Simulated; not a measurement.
# What moves the pressure of MgO?

```yaml
crystal:
  lattice:
    - [0.00000, 2.12692, 2.12692]
    - [2.12692, 0.00000, 2.12692]
    - [2.12692, 2.12692, 0.00000]
  atoms:
    - { symbol: Mg, position: [0.00000, 0.00000, 0.00000] }
    - { symbol: O, position: [0.50000, 0.50000, 0.50000] }
```

Atom numbers follow the list: Mg1, O2.

Conventional cell: a = 4.254 Å, b = 4.254 Å, c = 4.254 Å, α = 90.00°, β = 90.00°, γ = 90.00°. Mg (atom 1) has 6 O at 2.13 Å as nearest neighbours. Around O (atom 2) lie 6 Mg at 2.13 Å.

The cell was built from the rocksalt type and relaxed in the same program, and has space group Fm-3m; it needn't be a known or the stable phase.

Level of theory: DFT, PBE, all-electron LAPW, scalar-relativistic.

Numerical set-up: a Γ-centred 16×16×16 k mesh, Fermi–Dirac smearing of 0.05 eV, basis error target 1 meV/atom, no spin polarisation.

In this reference run the pressure is 0.1 GPa (positive in compression). Each change below is made alone, on the same k mesh, with fractional coordinates held unless an atom is moved; x, y and z are the Cartesian axes.

Order the changes by the shift of the pressure, most negative first.
A. volume scaled by 1.03
B. no relativity
C. functional lda
D. volume scaled by 0.97
E. functional r2scan

C (-10.0 GPa), E (-5.6 GPa), A (-4.2 GPa), B (+0.1 GPa), D (+4.8 GPa).

Cost: 6 timed runs behind this (inputs of 2 atoms) took 10 to 16 s of wall time each (median 13 s), on one thread (processor not recorded). The program was a development build.
